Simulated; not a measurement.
# What a change of settings does: Tl2S (Carlinite)

First run: DFT, PBE, PAW with the program's default frozen-core files, scalar-relativistic.

Command: `dft run input.yaml --threads 1 --pin off --max-ram 3072MiB --backend cpu --events-out ev --progress --plain --runs-dir out` It took 5.8 s on 1 thread of Arm Neoverse V1, with other jobs on the host, peak memory 0.41 GiB.

```yaml
crystal:
  lattice:
    - [4.2806459163, 0.0, 0.0]
    - [-2.1403229581, 3.7071481081, 0.0]
    - [0.0, 0.0, 6.3530883258]
  atoms:
    - { symbol: Tl, position: [0.3333333333, 0.6666666667, 0.7419246053] }
    - { symbol: Tl, position: [0.6666666667, 0.3333333333, 0.2580753947] }
    - { symbol: S, position: [0.0, 0.0, 0.0] }
kpoints:
  mp_grid: { grid: [7, 7, 4] }
scf:
  occupations: { method: fermi_dirac, width: 0.02 }
hamiltonian:
  xc: pbe
  pseudopotentials: { kind: paw }
output:
  forces: true
  stress: true
  eigenvalues: true
  efg: { contact_densities: true }
  populations: true
  write_density: true
  write_potential: true
  elf: true
  volumetric_format: npy
```

The cell comes from a relaxation on PAW files under the same functional, begun from a database entry that needn't be the ground state.

It converges in 7 SCF iterations at a pressure of 0.00 GPa, largest force 0.001 eV/Å, cutoff 420 eV.

The input is then changed:

```diff
 scf:
-  occupations: { method: fermi_dirac, width: 0.02 }
+  occupations: { method: gaussian, width: 0.01 }
 hamiltonian:
```

Q: What does the second run give?

A: It converges in 7 SCF iterations at a pressure of 0.00 GPa, largest force 0.001 eV/Å, cutoff 420 eV, free energy 0.0 meV/atom against the first run's. Results part of its log:
```
SCF 1 converged in 7 iterations: F = -23791.414836 eV  dr2 = 5.57e-9
  greatest PAW one-centre occupation: 0.965 electrons in one spin orbital (limit 2), on the Tl atom at site 1 (counted from 0), in its partial waves of l = 2
SCF converged after 7 iterations
Free energy (F): -23791.414836 eV
Harris-Foulkes:  -23791.414836 eV  (|F-HF|=1.63e-8)
Internal energy: -23791.414836 eV  (E = F + TS)
E sigma→0 (E₀):  -23791.414836 eV
Fermi energy:    6.575517 eV
--- Per-component energies (eV) ---
  E_band       = -83.433139
  E_kinetic    = 770.659589
  E_local      = -2336.611009  (includes V_loc(G=0)·N_el)
  E_nonlocal   = 663.665257
  E_hartree    = 868.310815
  E_xc         = -558.217589
  E_vxc        = -370.677115  (∫ρ·V_xc dr)
  E_paw        = -20926.503876  (= ΣΔE_a)
  E_vpaw       = -547.091052  (= ΣTr[D̂ρ^β])
  E_aug_tail   = 0.000068  (compensation charges beyond the density's cutoff)
  E_ewald      = -2272.718092
  E_smearing   = -0.000000  (= −TS)
  E_closure    = 0.000000  (closes the sum)
  Σ components = -23791.414836   (vs F -23791.414836, Δ=0.00e0)
--- Forces (eV/Å), atoms counted from 1 ---
  atom   1  Tl    -0.00000000    -0.00000000    -0.00136352
  atom   2  Tl     0.00000000     0.00000000     0.00136352
  atom   3  S      0.00000000    -0.00000000    -0.00000000
  max |Σ_I F_I| component: 4.63e-18 eV/Å
--- Stress (GPa, compression-positive) ---
        0.001387      -0.000000       0.000000
       -0.000000       0.001387       0.000000
        0.000000       0.000000       0.002143
  P = ⅓ Tr σ = 0.0016 GPa (0.016 kbar)
--- PAW observables at the nuclei: V_zz in 10²¹ V/m², potentials from the cell's mean, atoms counted from 1 ---
  atom   1  Tl V_zz =    -6.157079   η = 0.0000   by run symmetry: allowed
            electrostatic potential = -17129.817567 V   contact ρ = 15283887.252239 e/Å³
  atom   2  Tl V_zz =    -6.157079   η = 0.0000   by run symmetry: allowed
            electrostatic potential = -17129.817567 V   contact ρ = 15283887.252239 e/Å³
  atom   3  S  V_zz =    -3.031042   η = 0.0000   by run symmetry: allowed
            electrostatic potential = -1634.553001 V   contact ρ = 19770.294744 e/Å³
--- Band table (eV; the first three rows and the last of 28) ---
  k-point 0: bands = ["-6.3579", "-5.0065", "-5.0065", "-5.0047", "-4.9948", "-4.9948", "-4.9572", "-4.9572", "-4.9551", "-4.8852", "-4.8852", "0.3029", "0.3184", "4.5802", "4.5802", "6.4251", "6.7718", "9.8281", "9.8281", "12.6412"]
  k-point 1: bands = ["-6.3447", "-5.0367", "-5.0367", "-4.9937", "-4.9786", "-4.9786", "-4.9588", "-4.9435", "-4.9435", "-4.8844", "-4.8844", "-0.5259", "1.3404", "4.5728", "4.5728", "5.5509", "7.8689", "10.0295", "10.0295", "11.4581"]
  k-point 2: bands = ["-6.3314", "-5.0483", "-5.0483", "-4.9902", "-4.9902", "-4.9724", "-4.9724", "-4.9059", "-4.9059", "-4.8984", "-4.8984", "-0.8443", "1.9032", "4.5655", "4.5655", "5.0400", "9.3794", "9.5357", "10.3245", "10.3245"]
  k-point 27: bands = ["-6.2683", "-5.0353", "-5.0265", "-4.9972", "-4.9562", "-4.9360", "-4.9246", "-4.9206", "-4.8700", "-4.8686", "-4.2569", "0.3734", "0.6414", "3.1127", "3.8855", "4.0734", "8.5085", "8.7858", "9.3558", "10.1951"]
--- Löwdin populations: 3 sites ---
  site symbol       q [e]
     0     Tl     12.8261
     1     Tl     12.8261
     2      S      6.3039
  spilling = 0.001370 (of n_electrons = 32.000000)
```
